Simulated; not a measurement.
# Ga2S3: relaxing cell and atoms, part 2 of 2

The start is Ga2S3, a known structure type filled with other elements, at an estimated volume. Where does it settle when we relax cell and atoms, and what is it like there?

DFT, r2SCAN, no spin polarisation, plane waves, PAW. Relaxing cell and atoms. Earlier steps stand in the parts before.

### Step 6. Real-space fields

Maps in the plane spanned by a and b at height 0.514 along c (axes of the input's cell), one cell: a runs left to right (20 points from zero), b bottom to top (20 points), 120° apart. Near the nuclei they are pseudo-fields.

Valence density. Ten steps from '0' (0.00 e/Å³) to '9' (1.17 e/Å³), finer at the low end (step k begins (100^(k/10) - 1)/99 of the way up):
```
86422344567777899899
75323456677666789998
53345778876555688886
33468999876444567654
24689999875433444432
35899699864322333222
47997799753222332222
57999998643334443223
57999986543456654333
56788875545678875333
45677765567899975333
35567776689999975323
35678877799789964323
45678777899799854334
67777667899998643345
88776567899987544567
99865456788776556789
99754345666666668999
98643334556777789988
98532234456777799808
```

ELF. Ten even steps from '0' (0.00) to '9' (0.93):
```
98300011222223786248
95001355542224788899
60037788863213689999
00489889974112589985
03999658974001356520
28994038862000000000
69980068751000000000
79973688620012332001
79988986300368886101
67888863114789997101
35665321257899997100
12222222588658996100
01222223896007973000
23222226883038851001
65322237886688620135
87532247888986212467
98741136788863125788
88731025676422258876
68620012332222389611
88610000111222588102
```

Atoms within 0.2 Å of the plane, in fractions of a and b: S at (0.90, 0.00), S at (0.24, 0.68), S at (0.57, 0.35).

Along short contacts, where the density is least:

| contact | length (Å) | minimum at (fraction) | density (e/Å³) | ELF |
| --- | --- | --- | --- | --- |
| Ga1–S5 | 2.202 | deep in a PAW sphere | – | – |

```
fraction  Ga1–S5
     0.2       7
     0.3    1.36
     0.4     0.7
     0.5   0.705
     0.6   0.934
     0.7    1.17
     0.8   0.988
```

(Smooth valence density in e/Å³ at fractions of each contact.)

### Step 7. Results

This closing draws on all 2 parts.

| quantity | value |
| --- | --- |
| moves | 6 |
| energy gained | 401.3 meV/atom |
| largest move | 0.45 Å (S6) |
| space group (0.01 Å), before / after | P1 / Cc |
| cell | a = 6.457 Å, b = 6.486 Å, c = 7.058 Å, α = 63.41°, β = 90.00°, γ = 119.86° |
| volume | 21.96 Å³/atom (+10.5 %) |
| pressure at the end | 0.02 GPa |
| formation energy (elements from separate runs) | -0.81 eV/atom |
| gap (mesh) | 2.33 eV, direct |

The volume grew by 10.5 %, and the largest move of an atom is 0.45 Å apart from the change of the cell; the energy fell by 401.3 meV per atom. Within 0.01 Å the space group went from P1 to Cc. There is a gap of 2.33 eV, direct at the points sampled; within 0.7 eV of the edges the states project mainly on S p (95 %) below and Ga s (35 %), S p (25 %) and Ga p (19 %) above. A semilocal functional usually gives too small a gap. Set against separate runs on the elements (alpha-Ga (Cmce), alpha-S8 (Fddd)), it forms at -0.81 eV per atom, so it is bound against them, though other compounds may compete.

Timing: the run behind this (10 atoms in its input) needed 10 min (wall time) on 2 threads (processor not recorded). The command was `dft run input.yaml --threads 2 --pin off --max-ram 2560MiB --backend cpu --events-out ev --progress --plain --runs-dir out`. The program was a development build.
